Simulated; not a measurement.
Input

```yaml
crystal:
  lattice:
    - [4.8919706415, 0.0, 0.0]
    - [-2.4459853207, 4.2365708501, 0.0]
    - [0.0, 0.0, 2.8554082757]
  atoms:
    - { symbol: Li, position: [0.0, 0.0, 1.0] }
    - { symbol: Li, position: [0.3333333333, 0.6666666667, 0.5] }
    - { symbol: Li, position: [0.6666666667, 0.3333333333, 0.5] }
hamiltonian:
  xc: lda
  pseudopotentials:
    kind: paw
    paw:
      Li: "pseudopotentials/Li.paw"
basis:
  ecutwfc: 420
  fft_grid_basis: typed
kpoints:
  mp_grid: { grid: [9, 9, 13], shift: [0, 0, 0] }
magnetization:
  spin_polarized: false
scf:
  occupations: { method: fermi_dirac, width: 0.1 }
  lower_state_search: "off"
output:
  stress: true
```

Output

```
Warning: the record states the generating functional pbe (its physics header spells it `PBE`), which answers neither for hamiltonian.xc's functional nor for the lda family's — results may be inconsistent (PPs are generated against a specific XC)
Engine: dft, aarch64-unknown-linux-gnu
Pseudopotentials: kind: paw
Pseudopotential: Li, paw, valence charge 3, recommended cutoff 420 eV (normal) 
Functional definition: SPW92
  exchange = slater_x
  correlation = pw_c
Crystal: 3 atoms, lattice volume = 59.179 Å³
Basis set: ecut = 420 eV, 1143 PW (Γ)
Bands: 9, of which v1, the nominal top of the filled ones, is band 5 counted from 1 (4 counted from 0)
Symmetry: 24 space group operations
Space group: P6/mmm (ITA 191), of the structure as read, at distance tolerance 3.9e-5 Å
k-points: 84 of 1053
Non-local potential: Li, projectors of the file, l = 0: 3, l = 1: 2, l = 2: 1
PAW form: soft (Blöchl's): semilocal exchange-correlation on the pseudo side does not see the compensation charge
PAW one-centre angular grid: Li, 110 points (default); XC on 64 Gauss nodes
Initial density: superposition of atomic densities (neutral atoms: chi_scale 0, normalization atom), corrected by the library's trained network
Initial wavefunctions: pseudopotential atomic-orbital guess
Functional: x = slater, c = lda
SCF iter   1: F=—  HF=-604.920344 eV  |F-HF|=—  |Δ(HF+E_count)|=         —  Δρ=4.57e-3  dr2=4.24e-3  ethr=1.77e-3  ⟨swp⟩=3.8  Hψ=4256  notcnv=0
SCF iter   2: F=—  HF=-604.909010 eV  |F-HF|=—  |Δ(HF+E_count)|=   1.13e-2  Δρ=2.07e-3  dr2=1.14e-3  ethr=4.72e-5  ⟨swp⟩=2.1  Hψ=1817  notcnv=0
SCF iter   3: F=—  HF=-604.906906 eV  |F-HF|=—  |Δ(HF+E_count)|=   2.10e-3  Δρ=1.47e-4  dr2=8.67e-6  ethr=1.27e-5  ⟨swp⟩=2.0  Hψ=1136  notcnv=0
SCF iter   4: F=—  HF=-604.906912 eV  |F-HF|=—  |Δ(HF+E_count)|=   6.07e-6  Δρ=5.03e-5  dr2=9.59e-7  ethr=9.63e-8  ⟨swp⟩=1.8  Hψ=931  notcnv=0
iter 5 did not close the SCF: its close was put off for the readings that it lacked (scf_convergence_deferred on its scf_iter line)
SCF iter   5: F=-604.906913 eV  HF=-604.906913 eV  |F-HF|=2.54e-10  |Δ(HF+E_count)|=   9.05e-7  Δρ=1.27e-6  dr2=1.22e-9  ethr=1.07e-8  ⟨swp⟩=1.9  Hψ=882  notcnv=0
SCF iter   6: F=-604.906913 eV  HF=-604.906913 eV  |F-HF|=7.96e-13  |Δ(HF+E_count)|=  3.18e-10  Δρ=1.20e-7  dr2=8.63e-12  ethr=1.35e-11  ⟨swp⟩=1.1  Hψ=1912  notcnv=0
SCF 1 converged in 6 iterations: F = -604.906913 eV  dr2 = 8.63e-12
SCF converged after 6 iterations
Free energy (F): -604.906913 eV
Harris-Foulkes:  -604.906913 eV  (|F-HF|=7.96e-13)
Internal energy: -604.859171 eV  (E = F + TS)
E sigma→0 (E₀):  -604.883042 eV
Entropy (-TS):   -0.047742 eV (-15.914 meV/atom)
Fermi energy:    0.993104 eV
--- Per-component energies (eV) ---
  E_band       = -268.575218
  E_kinetic    = 63.784070
  E_local      = -393.261702  (includes V_loc(G=0)·N_el)
  E_nonlocal   = -99.235524
  E_hartree    = 116.359447
  E_xc         = -29.630648
  E_vxc        = -38.611737  (∫ρ·V_xc dr)
  E_paw        = -55.404228  (= ΣΔE_a)
  E_vpaw       = -33.969232  (= ΣTr[D̂ρ^β])
  E_aug_tail   = 0.000051  (compensation charges beyond the density's cutoff)
  E_ewald      = -207.470637
  E_smearing   = -0.047742  (= −TS)
  E_closure    = 0.000000  (closes the sum)
  Σ components = -604.906913   (vs F -604.906913, Δ=0.00e0)
--- Stress (GPa, compression-positive) ---
       -0.617331       0.000000       0.000000
        0.000000      -0.617331       0.000000
        0.000000       0.000000      -0.280749
  P = ⅓ Tr σ = -0.5051 GPa (-5.051 kbar)
```

Launched by

```sh
dft run input.yaml --threads 2 --pin off --max-ram 5120MiB --backend cpu --events-out ev --progress --plain --runs-dir out
```

On 2 threads of Arm Neoverse V2 (shared host) this took about 1.1 s of wall time and 2 s of CPU time.
